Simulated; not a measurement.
The numbers come from plane-wave PAW DFT: r2SCAN, no spin polarisation, 500 eV, 4×4×4 (shifted by 0.5, 0.5, 0.5 steps) k points, fermi-dirac occupations (width 0.1 eV). Nothing was relaxed.

Computed maps in the lattice plane spanned by a (left to right, 6.02 Å, 18 points from zero) and b (bottom to top, 6.04 Å, 18 points from zero), 60° apart, at height 0.704 along c. The fields are smooth PAW ones with compensation charges, not the true ones near nuclei.

Valence density. Digits on a logarithmic scale: 0 up to 0.03 e/Å³, each further digit a factor of 1.6, 9 from 1.3 e/Å³ up:
```
234554322357887642
246787642368999864
446899964358987986
545899996347985798
644799997435897688
743579997533689898
643357887532368888
543345666532235676
443344565544332344
345555555666653222
356776555678986422
357999755579999632
247999975469999853
236999985457999964
224699986435799974
212468876423567764
212235655433445543
223333333345655432
```

Question: The cell is Ba$_{2}$CaTeO$_{6}$. Which atoms lie within 0.2 Å of this plane, and where (fractions of a and b)?

Answer: Ba at (0.79, 0.77), O at (0.28, 0.74), O at (0.73, 0.27), O at (0.25, 0.23). The whole cell:
```xyz
10
Lattice="0.0621 4.2805 4.2329 4.2925 0.0468 4.2482 4.3156 4.3189 0.0237" Properties=species:S:1:pos:R:3 pbc="T T T"
Ba    2.0260    1.9535    1.9595
Ba    6.3775    6.4667    6.6240
Ca    4.3470    4.4647    8.2815
Te    4.3006    4.2563    4.3894
O     2.5277    4.1862    4.0550
O     4.2573    2.4851    4.1206
O     6.3798    4.4302    4.3719
O     4.1857    6.1431    4.2356
O     4.1883    4.2650    2.0399
O     4.4805    4.3337    6.1243
```

Origin: a known structure type with other elements, at an estimated volume, so it need not be a known compound. Caveats: atoms or cell far from equilibrium.

The run behind this (10 atoms in its input) took 36 s of wall time on one thread (processor not recorded). The program was a development build.
